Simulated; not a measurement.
**Cd3C: from a trial structure to a relaxed crystal**

Theory: DFT r2SCAN, scalar-relativistic, plane waves, PAW. Cutoff 500 eV, Γ-centred k mesh, Gaussian smearing, no spin polarisation in the final step.

Cd3C was placed on the BiF3 (D0_3) structure type (Fm-3m, No. 225), with C in place of Bi, Cd in place of F, at a guessed volume.

```xyz
4
Lattice="0.0000 3.5624 3.5624 3.5624 0.0000 3.5624 3.5624 3.5624 0.0000" Properties=species:S:1:pos:R:3 pbc="T T T"
Cd    3.5624    3.5624    3.5624
Cd    1.7812    1.7812    1.7812
Cd    5.3436    5.3436    5.3436
C     0.0000    0.0000    0.0000
```

Steps on the 4×4×4 mesh (4 atoms). 6 of 6 steps are shown, and the free energy counts from the last. Trial steps that were taken back and renewals of the plane-wave basis can be among the rows.

| step | ΔF (meV/atom) | V (Å³/atom) | P (GPa) |
| --- | --- | --- | --- |
| 1 | 203.1 | 22.60 | -10.41 |
| 2 | 33.6 | 19.46 | -5.81 |
| 3 | 20.8 | 16.56 | 6.70 |
| 4 | -0.6 | 17.99 | -1.10 |
| 5 | -1.6 | 17.74 | 0.00 |
| 6 | 0.0 | 17.74 | -0.04 |

A final relaxation ran on a 12×12×12 mesh. The relaxed crystal, Fm-3m (No. 225):

Space group Fm-3m (No. 225). a = 6.559 Å, b = 6.559 Å, c = 6.559 Å, α = 90.00°, β = 90.00°, γ = 90.00°
```json
{"atom": "Cd", "site": "4b", "symmetry": "m-3m", "x": "0.5000", "y": "0.0000", "z": "0.0000"}
{"atom": "Cd", "site": "8c", "symmetry": "-43m", "x": "0.2500", "y": "0.7500", "z": "0.7500"}
{"atom": "C", "site": "4a", "symmetry": "m-3m", "x": "0.0000", "y": "0.0000", "z": "0.0000"}
```

| Quantity | Value |
| --- | --- |
| Volume per atom | 17.63 Å³ |
| Density | 8.22 g/cm³ |
| Energy over the elements | 1.24 eV/atom |
| Gap on the 12×12×12 mesh | 0 eV (a metal) |

The zero of energy is the elements' standard structures at the same level; no fitted shifts are applied.

The final run used a 12×12×12 mesh on its 4-atom cell and 0.10 eV smearing. For metals, differences of a few meV/atom aren't resolved.

A structure relaxed within its symmetry needn't be a true minimum.

Cost: 3 runs of about 1.2 core-minutes in all, on Intel Xeon 6975P-C (Granite Rapids) (shared hosts).